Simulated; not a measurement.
**Electric field gradients in Nb2O5 at a changed volume**

The cell is a structure deposited in the COD, relaxed with PBE at fixed cell and then changed (volume scaled by 1.04, ions relaxed).

```
Nb O
1.0
     6.44876   -2.47211    0.00000
     6.44876    2.47211    0.00000
    -1.46272    0.00000    5.43995
Nb O
4 10
Cartesian
  7.1673 1.2735 4.0816
  3.5361 1.2735 4.0783
  4.2675 -1.2735 1.3584
  7.8987 -1.2735 1.3616
  4.2505 -0.2655 2.8526
  6.4529 -0.2655 5.3073
  7.1843 0.2655 2.5873
  4.9819 0.2655 0.1326
  8.9718 0.3370 4.7468
  1.7317 0.3370 3.4131
  2.4630 -0.3370 0.6931
  9.7031 -0.3370 2.0268
  5.3517 1.9131 4.0800
  6.0831 -1.9131 1.3600
```

Atoms are numbered from 1 in the order listed; like atoms form one site, named after its first atom.

Level of theory: DFT, PBE, plane waves and PAW, scalar-relativistic, 420 eV cutoff, Γ-centred 5×5×5 k-points, Fermi–Dirac smearing 0.02 eV.

V_zz is the principal component of the electric field gradient with the largest magnitude, η = (V_xx − V_yy)/V_zz and C_Q = eQV_zz/h. Directions are in the Cartesian axes of the cell vectors above, for the atom listed; none is given where the gradient is under 0.02 or η is above 0.95.

Problem. What field gradients does the calculation give at each kind of site?

Solution. 

```tsv
site	first atom	first shell	V_zz (10²¹ V/m²)	η	direction of V_zz (x, y, z)
Nb	1	6 O at 1.80–2.24 Å	6.70	0.52	0.47 -0.50 0.72
O5	5	2 Nb at 1.80–2.09 Å, angle 154°	1.24	0.84	-0.51 0.82 0.28
O9	9	3 Nb at 1.96–2.24 Å	-3.67	0.36	0.37 0.69 -0.62
O13	13	2 Nb at 1.92 Å, angle 141°	-2.18	0.97	–
```

Without spin–orbit coupling (the program notes it for Nb) the gradients can shift by some per cent, and by up to a factor of two, as the program warns. Where η is near 1 the sign of V_zz means little.

The run behind this (14 atoms in its input) took 19 s (wall time) on 4 threads of Intel Xeon Platinum 8488C (Sapphire Rapids), with a peak memory of 0.92 GiB. Launch command: `dft run input.yaml --threads 4 --pin off --max-ram 8192MiB --backend cpu --events-out ev --progress --plain --runs-dir out`. The host was shared with other jobs. The program was a development build.
